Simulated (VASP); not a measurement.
# PF₃: screened Coulomb integrals of an active space by constrained RPA: how much room the molecule needs

PF₃, molecule in box, 4 atoms in the cell. PBE, constrained RPA for the effective Coulomb interaction; PAW potentials F_GW, P_GW (PBE set).

| Room added around the molecule (Å) | Empty bands asked for | Screened Coulomb integral, mean over all pairs of target states (eV) | Bare Coulomb integral, mean over all pairs (eV) | Time (s) |
|---|---|---|---|---|
| 7 | 201 | 8.01 | 9.59 | 32 |
| 9 | 373 | 7.91 | 9.38 | 104 |
| 11 | 623 | 7.85 | 9.29 | 370 |

Limits: rows 2, 3: bands 14 and 15 have equal energies, and equal levels are mixed arbitrarily, so single integrals with them aren't fixed.

## Input of the first row

INCAR.step1:
```
ALGO = Normal ; EDIFF = 1E-7
ENCUT = 490 ; GGA = PE
ISMEAR = -1 ; LASPH = True
LCHARG = False ; LWAVE = True
NELM = 150 ; PREC = Accurate
SIGMA = 0.02
```

INCAR.step2, as INCAR.step1 but for:
```
- NELM = 150
+ LOPTICS = True
+ NBANDS = 214
+ NELM = 40
+ NELMIN = 12
```

INCAR.step3:
```
ALGO = CRPA ; ENCUT = 490
ENCUTGW = 80 ; GGA = PE
ISMEAR = -1 ; LASPH = True
LCHARG = False ; LOCALIZED_BASIS = BLOCH
LWAVE = False ; NBANDS = 216
NCRPA_BANDS = 13 14 15 ; NTARGET_STATES = 13 14 15
PREC = Accurate ; PRECFOCK = Fast
SIGMA = 0.02
```

KPOINTS:
```
k-points
0
Gamma
  1 1 1
```

POSCAR:
```
PF3
1.0
    8.9000000000      0.0000000000      0.0000000000
    0.0000000000      8.7400000000      0.0000000000
    0.0000000000      0.0000000000      8.6000000000
F P
3 1
Direct
    0.6065337100      0.4041704800      0.5932848900
    0.3934662900      0.4003604100      0.4291686100
    0.5717696700      0.5996395900      0.4067151100
    0.4793539300      0.5160469100      0.5372151100
```

Commands (each step's output is kept before the next begins):
```
cat potpaw_PBE.64/F_GW/POTCAR potpaw_PBE.64/P_GW/POTCAR > POTCAR
cp INCAR.step1 INCAR
mpirun -np 8 vasp_std > vasp.out
cp INCAR.step2 INCAR
mpirun -np 8 vasp_std > vasp.out
cp INCAR.step3 INCAR
mpirun -np 8 vasp_std > vasp.out
```

VASP 6.6.1 took 32 s on 8 cores (Intel Xeon Platinum 8488C (Sapphire Rapids)), a shared host.
